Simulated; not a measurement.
Step by step: CuO, relaxation of cell and atoms

Computed with DFT, PBE, PAW with the program's default frozen-core files, scalar-relativistic.

Command: `dft run input.yaml --threads 1 --pin off --max-ram 2048MiB --backend cpu --events-out ev --progress --plain --runs-dir out` The run took 32 s on 1 thread of AMD EPYC 7R43 64-Core Processor (Zen 3), on a shared host, peak memory 0.43 GiB.

```yaml
crystal:
  lattice:
    - [0.0, 2.2322827293, 2.2322827293]
    - [2.2322827293, 0.0, 2.2322827293]
    - [2.2322827293, 2.2322827293, 0.0]
  atoms:
    - { symbol: Cu, position: [0.0, 0.0, 0.0] }
    - { symbol: O, position: [0.25, 0.25, 0.25] }
kpoints:
  mp_grid: { grid: [16, 16, 16] }
scf:
  occupations: { method: fermi_dirac, width: 0.05 }
hamiltonian:
  xc: pbe
  pseudopotentials: { kind: paw }
output:
  forces: true
  stress: true
relax:
  f_tol: 0.005
  max_steps: 80
  cell: {}
```

The cell is built from the zincblende type as a first guess.

The cutoff is 420 eV; energies and pressures of the walk include the program's estimate of the Pulay term.

Each frame lists the cell vectors (Å), then Cartesian positions (Å); symmetry keeps all forces zero. Free energies count from the first step, -7190.9633 eV.

The walk took 7 evaluations in all; steps that aren't listed are left out.

Step 1: E = 0.0 meV, P = 5.95 GPa

```
cell 0.0000 2.2323 2.2323 2.2323 0.0000 2.2323 2.2323 2.2323 0.0000
Cu    0.0000    0.0000    0.0000
O     1.1161    1.1161    1.1161
```

Step 2: E = -9.4 meV, P = 3.10 GPa

```
cell 0.0000 2.2452 2.2452 2.2452 0.0000 2.2452 2.2452 2.2452 0.0000
Cu    0.0000    0.0000    0.0000
O     1.1226    1.1226    1.1226
```

(1) How does the relaxation end?

## Answers

(1) It converges, with a = 4.524 Å, b = 4.524 Å, c = 4.524 Å, α = 90.00°, β = 90.00°, γ = 90.00° (conventional cell, space group F-43m). The last solve (on a basis chosen afresh for the final cell, so its energy is not quite comparable) gives E = -16.1 meV, P = 0.01 GPa:
```
cell 0.0000 2.2618 2.2618 2.2618 0.0000 2.2618 2.2618 2.2618 0.0000
Cu    0.0000    0.0000    0.0000
O     1.1309    1.1309    1.1309
```
